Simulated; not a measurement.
## Yb3PbO: Gd on a Yb site

All numbers are calculated (PBE, collinear spin, no spin-orbit coupling; PAW set soft_2, 420 eV, k-mesh 3×3×3), not measured.

The relaxed host crystal (no gap at this level of theory):

```
CELL_PARAMETERS angstrom
4.84056 0.00000 0.00000
0.00000 4.84056 0.00000
0.00000 0.00000 4.84056
ATOMIC_POSITIONS crystal
Yb 0.00000 0.50000 0.50000
Yb 0.50000 0.00000 0.50000
Yb 0.50000 0.50000 0.00000
Pb 0.00000 0.00000 0.00000
O 0.50000 0.50000 0.50000
```

Supercell of 20 atoms, rows of the matrix [[-1,1,1],[1,-1,1],[1,1,-1]] times the cell vectors; Gd on a Yb site at (0.000, 0.500, 0.500) in fractions of the cell above. Atoms are relaxed at the host's cell, from a start shaken by 0.05 Å near the defect.

Distances from the Gd atom (Å), by shell of the perfect crystal:

| shell | perfect crystal | relaxed, charge 0 |
| --- | --- | --- |
| 2 O | 2.42 | 2.44 |

| charge | moment of the cell (μB) | moment on Gd (μB) | 4f electrons on Gd | gap of the cell on the mesh (eV) |
| --- | --- | --- | --- | --- |
| 0 | 7.06 | 6.83 | 7.2 | 0.00 |

The moment on Gd matches Gd3+ (4f7) at charge 0.

Formation energy of the neutral defect: 0.07 eV, taking atoms from and to the elements' standard states (no corrections for gases), so it belongs to those chemical potentials alone.

Caveats: 4f shell without a U, which puts 4f levels too near the Fermi level; Gd without a U keeps its half-filled shell, but its 4f levels lie too near the Fermi level; open f or d shells may hold a state above the lowest; small supercell, so energies and levels can be off by tenths of an eV; one random start near the defect, so other minima are possible.

Wall-clock times, where recorded: PBE cell relaxation (5 atoms), 5.9 s; PBE single point (20 atoms), 6.9 s; PBE relaxation (20 atoms), 14 min. They ran on 8 threads of Arm Neoverse V2. Launch command: `dft run input.yaml --threads 8 --pin off --max-ram 14336MiB --backend cpu --events-out ev --progress --plain --runs-dir out`. The times give a sense of scale, and aren't a controlled comparison. The machines were shared, so the times are rough. The program was a development build.
